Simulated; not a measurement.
These are results of an electronic-structure code, DFT PBE, scalar-relativistic, plane waves, PAW, not measurements. All cells share a 420 eV cutoff and Γ-centred k meshes spaced at most about 0.3 Å⁻¹ (about 0.25 or finer for metals, 2π included). Spin is collinear in cells that carry moments; the others ran without spin or lost their moments.

All energies are static (0 K, no zero-point motion).

**Question.** Order these relaxed structures of Mg3NbO2 by energy, lowest first, with the energy over the lowest of them.
A.
(parallel moments up to 2.1 μB)
Space group P6/mmm (No. 191). a = 6.558 Å, b = 6.558 Å, c = 3.120 Å, α = 90.00°, β = 90.00°, γ = 120.00°
| atom | site | symmetry | x | y | z |
| --- | --- | --- | --- | --- | --- |
| Mg | 3g | mmm | 0.5000 | 0.0000 | 0.5000 |
| Nb | 1b | 6/mmm | 0.0000 | 0.0000 | 0.5000 |
| O | 2d | -6m2 | 0.3333 | 0.6667 | 0.5000 |

B.
(no moments)
Space group P6/mmm (No. 191). a = 5.867 Å, b = 5.867 Å, c = 2.750 Å, α = 90.00°, β = 90.00°, γ = 120.00°
```tsv
atom	site	symmetry	x	y	z
Mg	3g	mmm	0.5000	0.0000	0.5000
Nb	1a	6/mmm	0.0000	0.0000	0.0000
O	2c	-6m2	0.3333	0.6667	0.0000
```

C.
(no moments)
Space group R-3m:H (No. 166). a = 7.362 Å, b = 7.362 Å, c = 11.111 Å, α = 90.00°, β = 90.00°, γ = 120.00°
```csv
atom,site,symmetry,x,y,z
Mg,9d,.2/m,0.8333,0.1667,0.1667
Nb,3a,-3m,0.0000,0.0000,0.0000
O,6c,3m,0.3333,0.6667,0.8417
```

**Answer.** B (0 meV/atom), A (451 meV/atom), C (474 meV/atom). Counting O atoms around Mg and Nb (those within 1.25 times the shortest such distance or 1.15 times the sum of covalent radii; the shortest distance is added where it is long for a bond): B has Mg 4, Nb 6 from 3.4 Å; A has Mg 2, Nb 6 from 3.8 Å; C has Mg 2, Nb 2. All come from invented guesses.

For metals, differences of a few meV/atom aren't resolved. In P6/mmm at 13.7 Å³/atom, R-3m an odd number of electrons in the primitive cell allows no gap without spin; a larger cell or a magnetic state could open one. A magnetic state wasn't ruled out in cells without spin, among them P6/mmm at 13.7 Å³/atom, R-3m. Another magnetic order may lie lower. Cells relaxed within their symmetry can be saddle points. Some types were kept out of the candidates beforehand, so the set may lack a known form.
